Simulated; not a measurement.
Input

```yaml
crystal:
  lattice:
    - [3.9624261278, 0.0, 0.0]
    - [-1.9812130639, 3.4315616873, 0.0]
    - [0.0, 0.0, 2.4886825692]
  atoms:
    - { symbol: Fe, position: [1.0, 1.0, 0.0] }
    - { symbol: Fe, position: [0.3333333333, 0.6666666667, 0.5] }
    - { symbol: Fe, position: [0.6666666667, 0.3333333333, 0.5] }
hamiltonian:
  xc: r2scan
  pseudopotentials:
    kind: paw
    paw:
      Fe: "pseudopotentials/Fe.paw"
basis:
  ecutwfc: 500
  fft_grid_basis: typed
kpoints:
  mp_grid: { grid: [11, 11, 15], shift: [0, 0, 0] }
magnetization:
  spin_polarized: false
scf:
  occupations: { method: fermi_dirac, width: 0.1 }
  lower_state_search: "off"
output:
  stress: true
```

Output

```
Engine: dft, x86_64-unknown-linux-gnu
Pseudopotentials: kind: paw
Pseudopotential: Fe, paw, valence charge 16, recommended cutoff 500 eV (meta_gga) 
Functional definition: r2SCAN
  parameter k0 = 0.174
  parameter k1 = 0.065
  parameter a1 = 4.9479
  exchange = r2scan_x(k0 = k0, k1 = k1, a1 = a1)
  correlation = r2scan_c
Crystal: 3 atoms, lattice volume = 33.839 Å³
Basis set: ecut = 500 eV, 903 PW (Γ), exchange–correlation on 120×120×80 points (64 copies of the dense FFT grid, shifted against one another)
Bands: 29, of which v1, the nominal top of the filled ones, is band 24 counted from 1 (23 counted from 0)
Symmetry: 24 space group operations
Space group: P6/mmm (ITA 191), of the structure as read, at distance tolerance 3.2e-5 Å
k-points: 128 of 1815
Non-local potential: Fe, projectors of the file, l = 0: 3, l = 1: 2, l = 2: 3, l = 3: 1
PAW form: soft (Blöchl's): semilocal exchange-correlation on the pseudo side does not see the compensation charge
PAW frozen core: Fe, regenerated for the run's functional (the file was generated under x = pbe(κ = 0.804, μ = 0.2195149727645171), c = pbe(β = 0.06672455060314922))
PAW one-centre angular grid: Fe, 590 points (default); XC on 160 Gauss nodes
Initial density: superposition of atomic densities (neutral atoms: chi_scale 0, normalization atom), corrected by the library's trained network
Initial wavefunctions: pseudopotential atomic-orbital guess
Functional: x = r2scan, c = r2scan; τ floored in thin density (d = 2e-4 eV/Å³)
SCF iter   1: F=-13454.864771 eV  HF=-13454.790731 eV  |F-HF|=7.40e-2  |Δ(HF+E_count)|=         —  Δρ=1.39e-2  dr2=4.17e-2  dr2_τ=9.48e-2  ethr=1.77e-3  ⟨swp⟩=5.5  Hψ=28725  notcnv=0  defer=74
automatic band count: the SCF goes on with 34 bands, as 29 were too few: the levels above may hold too much charge
SCF iter   2: F=-13454.066764 eV  HF=-13454.940915 eV  |F-HF|=8.74e-1  |Δ(HF+E_count)|=   1.50e-1  Δρ=5.10e-2  dr2=9.11e-1  dr2_τ=1.06e-2  ethr=8.69e-5  ⟨swp⟩=2.1  Hψ=9466  notcnv=0  defer=122
SCF iter   3: F=-13450.369502 eV  HF=-13455.049964 eV  |F-HF|=4.68e0  |Δ(HF+E_count)|=   1.09e-1  Δρ=1.13e-1  dr2=4.88e0  dr2_τ=5.32e-2  ethr=8.69e-5  ⟨swp⟩=2.2  Hψ=7982  notcnv=0  defer=122  recentre
SCF iter   4: F=-13454.901678 eV  HF=-13454.913357 eV  |F-HF|=1.17e-2  |Δ(HF+E_count)|=   1.37e-1  Δρ=7.34e-3  dr2=1.43e-2  dr2_τ=6.17e-4  ethr=8.69e-5  ⟨swp⟩=2.2  Hψ=8242  notcnv=0  defer=124
SCF iter   5: F=-13454.913631 eV  HF=-13454.914511 eV  |F-HF|=8.80e-4  |Δ(HF+E_count)|=   1.15e-3  Δρ=2.40e-3  dr2=1.24e-3  dr2_τ=3.76e-5  ethr=2.99e-5  ⟨swp⟩=1.0  Hψ=4943  notcnv=0  defer=124
SCF iter   6: F=-13454.912662 eV  HF=-13454.914723 eV  |F-HF|=2.06e-3  |Δ(HF+E_count)|=   2.12e-4  Δρ=2.55e-3  dr2=2.29e-3  dr2_τ=3.20e-5  ethr=2.58e-6  ⟨swp⟩=2.0  Hψ=6079  notcnv=0  defer=124
SCF iter   7: F=-13454.914365 eV  HF=-13454.914655 eV  |F-HF|=2.90e-4  |Δ(HF+E_count)|=   6.80e-5  Δρ=9.30e-4  dr2=3.25e-4  dr2_τ=2.56e-6  ethr=2.58e-6  ⟨swp⟩=1.0  Hψ=4740  notcnv=0  defer=124
SCF iter   8: F=-13454.914646 eV  HF=-13454.914647 eV  |F-HF|=1.30e-6  |Δ(HF+E_count)|=   7.64e-6  Δρ=9.31e-5  dr2=1.59e-6  dr2_τ=1.97e-8  ethr=6.78e-7  ⟨swp⟩=1.0  Hψ=4740  notcnv=0  defer=124
SCF iter   9: F=-13454.914647 eV  HF=-13454.914649 eV  |F-HF|=1.87e-6  |Δ(HF+E_count)|=   1.42e-6  Δρ=7.66e-5  dr2=2.00e-6  dr2_τ=2.37e-8  ethr=3.31e-9  ⟨swp⟩=2.3  Hψ=5745  notcnv=0  defer=124
SCF iter  10: F=-13454.914649 eV  HF=-13454.914649 eV  |F-HF|=1.00e-8  |Δ(HF+E_count)|=   7.98e-8  Δρ=6.07e-6  dr2=1.12e-8  dr2_τ=1.93e-10  ethr=2.08e-10  ⟨swp⟩=3.4  Hψ=15722  notcnv=0
SCF 1 converged in 10 iterations: F = -13454.914649 eV  dr2 = 1.12e-8
SCF converged after 10 iterations
Free energy (F): -13454.914649 eV
Harris-Foulkes:  -13454.914649 eV  (|F-HF|=1.00e-8)
Internal energy: -13454.723491 eV  (E = F + TS)
E sigma→0 (E₀):  -13454.819070 eV
Entropy (-TS):   -0.191157 eV (-63.719 meV/atom)
Fermi energy:    18.602388 eV
--- Per-component energies (eV) ---
  E_band       = -700.713245
  E_kinetic    = 1056.063906
  E_local      = -6186.790441  (includes V_loc(G=0)·N_el)
  E_nonlocal   = 651.126467
  E_hartree    = 2598.722489
  E_xc         = -340.796129
  E_vxc        = -506.349845  (∫ρ·V_xc dr)
  E_paw        = -4125.506167  (= ΣΔE_a)
  E_vpaw       = -948.856016  (= ΣTr[D̂ρ^β])
  E_aug_tail   = 0.000771  (compensation charges beyond the density's cutoff)
  E_vtau       = 36.647116  (kinetic-family band-sum trace: ∫τ·v_τ [+ j·A + Jᵃ·Aᵃ] dr)
  E_ewald      = -7106.675962
  E_core_change = -0.868425  (= ΣΔE_core)
  E_smearing   = -0.191157  (= −TS)
  E_closure    = -0.000000  (closes the sum)
  Σ components = -13454.914649   (vs F -13454.914649, Δ=0.00e0)
--- Stress (GPa, compression-positive) ---
      -27.554575      -0.000000       0.000000
       -0.000000     -27.554575       0.000000
        0.000000       0.000000     -25.149971
  P = ⅓ Tr σ = -26.7530 GPa (-267.530 kbar)
```

Launched by

```sh
dft run input.yaml --threads 1 --pin off --max-ram 3584MiB --backend cpu --events-out ev --progress --plain --runs-dir out
```

On 1 thread of Intel(R) Xeon(R) Platinum 8259CL CPU @ 2.50GHz (Skylake/Cascade Lake) (shared host) this took about 36 s of wall time and 35 s of CPU time.
